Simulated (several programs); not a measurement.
Many methods on one cell: BeBr₂ (CdCl2 type)

BeBr₂ (CdCl2 type), relaxed with r2SCAN+rVV10 in the unnamed code, was computed with several methods. It is trigonal, R-3m (No. 166); a = 3.486 Å, c = 18.339 Å in the conventional setting, 21.44 Å³ an atom. Around Be lie 6 Br at 2.43 Å; around Br lie 3 Be at 2.43 Å. The cell comes from a prototype generator: it can be a known phase or a hypothetical one. Spin polarisation is off.

```
Be Br
1.0
     1.74279    1.00620    6.11286
    -1.74279    1.00620    6.11286
     0.00000   -2.01240    6.11286
Be Br
1 2
Direct
  0.00000 0.00000 0.00000
  0.25883 0.25883 0.25883
  0.74117 0.74117 0.74117
```

Gaps and times are for a single point on this cell; volume and bulk modulus come from each method's own relaxation or energy curve at fixed shape, which is too stiff where a cell has free coordinates or axes. Times are rough, from shared hosts (Arm Neoverse V1; Arm Neoverse V2). A double dagger marks a value from a curve with shape and coordinates held. PM6 (MOPAC), PM7 (MOPAC), GFN1-xTB (tblite), GFN2-xTB (tblite) treat a cluster of cells at its zone centre, which samples few k points: where these miss a band edge, the gap comes out too large for that reason alone. Gaps from k meshes are read at a limited set of points (mesh, symmetry points, PBE's band edges), so each method's own least gap may be somewhat smaller. xTB and the PM methods were fitted mostly to molecules, and can miss a solid's gap by electronvolts. Minimal bases can be far off for gaps. Times of the plane-wave ladder aren't listed, since it ran on unlike processors and cards. Curves at held shape can't give the bulk modulus of a layered or molecular crystal, so none is listed. GLLB-SC's gap includes the derivative discontinuity. G0W0 is at finite bands, cutoff and mesh. d marks a direct gap, i an indirect one (no mark: not told apart), a dash a value that wasn't computed or didn't pass its checks.

| method | kind | gap (eV) | own volume (Å³/atom) | bulk modulus (GPa) | atoms computed | processor time |
| --- | --- | --- | --- | --- | --- | --- |
| PBE-D3(BJ) | semilocal | – | 21.25 | – | 3 | – |
| r2SCAN+rVV10 | semilocal | – | 21.44 | – | 3 | – |
| PBE-D4 | semilocal | – | 21.45 | – | 3 | – |
| light PBE (260 eV and a coarse mesh) | light plane-wave | 3.96 i | – | – | 3 | 0.88 s |
| LDA | semilocal | 3.85 i | – | – | 3 | – |
| PBE | semilocal | 3.96 i | – | – | 3 | – |
| PBE/single zeta (GPAW) | small basis | 3.40 i | – | – | 3 | – |
| GFN1-xTB (tblite) | tight binding | 4.38 | 23.24‡ | – | cluster | – |
| GFN2-xTB (tblite) | tight binding | 6.28 | 23.27‡ | – | cluster | – |
| PM7 (MOPAC) | semi-empirical | 9.88 | 19.53‡ | – | cluster | – |
| r2SCAN | semilocal | 4.50 i | – | – | 3 | – |
| PM6 (MOPAC) | semi-empirical | 8.29 | – | – | cluster | – |
| PBE/SZV (CP2K) | small basis | 3.37 i | – | – | 3 | – |
| PBE+SOC | semilocal | 3.90 i | – | – | 3 | – |
| PBE/DZVP (CP2K) | small basis | 4.05 i | – | – | 3 | – |
| GLLB-SC (GPAW) | model potential | 6.48 | – | – | 3 | – |
| PBE0 | hybrid | 5.74 i | – | – | 3 | – |
| HSE06 | hybrid | 5.02 i | – | – | 3 | – |
| DDH-PBE0 | hybrid | 5.62 i | – | – | 3 | – |
| G0W0@LDA (140 eV screening cutoff) | many-body | 5.54 | – | – | 3 | – |
| G0W0@r2SCAN (140 eV screening cutoff) | many-body | 5.90 | – | – | 3 | – |
| G0W0@HSE06 (140 eV screening cutoff) | many-body | 6.09 | – | – | 3 | – |
| G0W0@PBE (210 eV screening cutoff) | many-body | 5.73 | – | – | 3 | – |

Against HSE06 (5.02 eV) and with closed or daggered gaps left aside, the nearest gap at the points sampled is that of G0W0@LDA (140 eV screening cutoff) (+0.52 eV) and the farthest that of PM7 (MOPAC) (+4.86 eV). HSE06 is only a yardstick of convenience: for gaps this wide it usually falls short of measured ones, so a larger value can be the better one.

Only the rows marked +SOC include spin-orbit coupling.
